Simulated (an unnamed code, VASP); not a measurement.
**CuO in VASP and in the unnamed code**

INCAR

```
SYSTEM = CuO
ALGO     = Normal         ! electronic algorithm
EDIFF    = 1E-6           ! SCF threshold, eV
ENCUT    = 520            ! plane-wave cutoff, eV
GGA      = PE             ! functional
ISIF     = 2              ! what is computed and relaxed
ISMEAR   = -1             ! smearing method
LASPH    = .TRUE.         ! aspherical terms in the spheres
LCHARG   = .FALSE.        ! write CHGCAR
LREAL    = .FALSE.        ! projectors in reciprocal space
LWAVE    = .FALSE.        ! write WAVECAR
NBANDS   = 25             ! bands
NELM     = 100            ! most SCF steps
PREC     = Accurate       ! precision mode
SIGMA    = 0.05           ! smearing width, eV
```

KPOINTS

```
k-points
0
G
  8 8 6
  0 0 0
```

Contents of POSCAR:

```
CuO
1.0
    3.1754955000      0.0000000000      0.0000000000
    0.0000000000      3.1754955000      0.0000000000
    0.0000000000      0.0000000000      4.6495318700
Cu O
2 2
Direct
    0.0000000000      0.0000000000      0.0000000000
    0.5000000000      0.5000000000      0.0000000000
    0.5000000000      0.0000000000      0.2670000000
    0.0000000000      0.5000000000      0.7330000000
```

Contents of input.yaml:

```yaml
crystal:
  lattice:
    - [3.1754955, 0.0, 0.0]
    - [0.0, 3.1754955, 0.0]
    - [0.0, 0.0, 4.64953187]
  atoms:
    - { symbol: Cu, position: [0.0, 0.0, 0.0] }
    - { symbol: Cu, position: [0.5, 0.5, 0.0] }
    - { symbol: O, position: [0.5, 0.0, 0.267] }
    - { symbol: O, position: [0.0, 0.5, 0.733] }
hamiltonian:
  xc: pbe
  pseudopotentials: { kind: paw }
kpoints:
  mp_grid: { grid: [8, 8, 6] }
scf:
  occupations: { method: fermi_dirac, width: 0.05 }
output:
  forces: true
  stress: true
  eigenvalues: true
  write_density: true
  write_potential: true
  elf: true
  volumetric_format: npy
```

The cell was built by a generator and needn't be a form met in nature.

Alike in both runs: task single point; functional PBE; k mesh 8 × 8 × 6; occupations fermi-dirac, width 0.05 eV; no spin polarisation.

```csv
,VASP,unnamed code
version,VASP 6.6.1,unnamed code
potentials or method,"VASP PAW PBE potentials, release 64 (Cu, O)",unnamed-code PAW
plane-wave cutoff (eV),520,420
valence electrons in the cell,34,50
```

|  | VASP | unnamed code | unnamed code less VASP |
| --- | --- | --- | --- |
| gap on the k mesh at the Fermi level (eV) | none | none | - |
| pressure (GPa) | 17.5 | 16.8 | -0.72 |
| largest component of the traceless stress (GPa) | 25.26 | 25.09 | -0.171 |
| rms of the force components (eV/Å) | 0.334 | 0.369 | +0.0346 |

Atom by atom the forces differ by 0.035 eV/Å (rms over components). A gap of «none» marks a metal or a gap that the smearing closes. The two sets of potentials don't hold the same shells in valence.

Caveats: so large a pressure means that the cell lies far from this level's equilibrium, or that cutoff or potentials fall short; the run has no spin polarisation; semilocal functionals often make such compounds metallic where correlation or magnetic order opens a gap, which also shifts bond lengths; the pressure holds a Pulay correction of +0.7 GPa for the finite cutoff (unnamed code).

How long it took:

|  | VASP | unnamed code |
| --- | --- | --- |
| wall time | not given | 8.5 s |
| run on | 1 core | 2 threads |
| processor | Intel Xeon 6975P-C (Granite Rapids) | AMD EPYC (Zen 3) |
| launch command | `mpirun -np 1 vasp_std > vasp.out` | `dft run input.yaml --threads 2 --pin off --max-ram 5632MiB --backend cpu --events-out ev --progress --plain --runs-dir out` |

Each time is that of a single run on a host shared with other jobs, which can slow it. A run may also have computed things that aren't shown. The unnamed code was a development build.
